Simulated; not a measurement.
The calculation used DFT PBE, scalar-relativistic, plane waves, PAW. All cells share a 420 eV cutoff and Γ-centred k meshes spaced at most about 0.3 Å⁻¹ (2π included). No spin polarisation.

Temperature and zero-point effects are left out.

Two forms of Zn₂SeS were relaxed alike.

A.

```yaml
crystal:
  lattice:
    - [3.94951, 0.00000, 0.00000]
    - [-1.97475, 3.42037, 0.00000]
    - [0.00000, 0.00000, 12.93264]
  atoms:
    - { symbol: Zn, position: [0.00000, 0.00000, 0.01080] }
    - { symbol: Zn, position: [0.00000, 0.00000, 0.48956] }
    - { symbol: Zn, position: [0.33333, 0.66667, 0.25002] }
    - { symbol: Zn, position: [0.66667, 0.33333, 0.75027] }
    - { symbol: Se, position: [0.00000, 0.00000, 0.68146] }
    - { symbol: Se, position: [0.66667, 0.33333, 0.94182] }
    - { symbol: S, position: [0.00000, 0.00000, 0.19287] }
    - { symbol: S, position: [0.33333, 0.66667, 0.43320] }
```

B.

```yaml
crystal:
  lattice:
    - [3.95028, 0.00000, 0.00000]
    - [0.00000, 3.95028, 0.00000]
    - [0.00000, 0.00000, 5.58667]
  atoms:
    - { symbol: Zn, position: [0.50000, 0.00000, 0.76307] }
    - { symbol: Zn, position: [0.00000, 0.50000, 0.23693] }
    - { symbol: Se, position: [0.00000, 0.00000, 0.50000] }
    - { symbol: S, position: [0.50000, 0.50000, 0.00000] }
```

Question: Which would you expect to be lower, and how large is the difference?

Answer: B is lower, by 4 meV/atom. A has space group P3m1 (No. 156), 21.8 Å³/atom and a gap of 1.34 eV on its mesh; B has Se and S ordered on zinc blende sites, space group P-4m2 (No. 115), 21.8 Å³/atom and a gap of 1.48 eV. In A, Zn on its first site has 1 S at 2.35 Å and 3 Se at 2.45 Å; Se on its first site is surrounded by 4 Zn at 2.45–2.48 Å; S on its first site is surrounded by 4 Zn at 2.35–2.40 Å; 5 more sites not described. In B, Zn has 2 S at 2.38 Å and 2 Se at 2.46 Å; Se has 4 Zn at 2.46 Å; around S lie 4 Zn at 2.38 Å. Origin: A, invented; B, reached from a Materials Project cell. Shaken at random and relaxed again, A came back. Shaken at random and relaxed again, B came back. The lowest form computed isn't among them: it has Se and S ordered on zinc blende sites, space group I-42d (No. 122), 21.8 Å³/atom and lies 4 meV/atom below the best shown. Checks on B: phonons real on a 2×2×1 q mesh, imaginary between its points (to 16i cm⁻¹, which can come from the interpolation).

Kohn–Sham gaps at this level usually fall short of measured ones. Some candidate types were left out of the draw beforehand, so a known form may be missing.
